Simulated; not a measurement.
CaS, CsCl type (r2SCAN geometry), in the program:

```cif
data_structure
_symmetry_space_group_name_H-M 'Pm-3m'
_symmetry_Int_Tables_number 221
_cell_length_a 3.4769
_cell_length_b 3.4769
_cell_length_c 3.4769
_cell_angle_alpha 90.000
_cell_angle_beta 90.000
_cell_angle_gamma 90.000
_cell_volume 42.03
loop_
_atom_site_label
_atom_site_type_symbol
_atom_site_symmetry_multiplicity
_atom_site_Wyckoff_symbol
_atom_site_fract_x
_atom_site_fract_y
_atom_site_fract_z
_atom_site_occupancy
Ca1 Ca 1 a 0.00000 0.00000 0.00000 1
S1 S 1 b 0.50000 0.50000 0.50000 1
```

G0W0@PBE with 158 empty bands, a screening cutoff of 140 eV and a 4×4×4 mesh (PAW, contour deformation) gives 2.671 eV over the mesh points, from a PBE gap of 1.307 eV; it sums over 166 bands with 171 plane waves in the screening and a wave cutoff of 420 eV. G0W0 values are finite-basis, finite-mesh values. Note: simulated data, non-magnetic, for a generated structure that need not be the stable one.

**Question.** Another run gave a Kohn-Sham gap of 1.309 eV and a G0W0 gap of 2.625 eV, summing over 166 bands with 171 plane waves in the screening and a wave cutoff of 925 eV. What was changed?

**Answer.** Potentials of the kind norm-conserving. The wave cutoff gives it away.

**Question.** Estimate the gap with empty bands 290, screening cutoff 210 eV.

**Answer.** 2.748 eV (+0.077 eV), from a Kohn-Sham gap of 1.307 eV.

Time and hardware: 3 timed runs behind this (inputs of 2 atoms) took 9.9 to 33 s of wall time each, on 2 threads of Arm Neoverse V1. Launch command: `dft run input.yaml --threads 2 --pin off --max-ram 3686MiB --backend cpu --events-out ev --progress --plain --runs-dir out`. The hosts were shared with other jobs. The program was a development build.
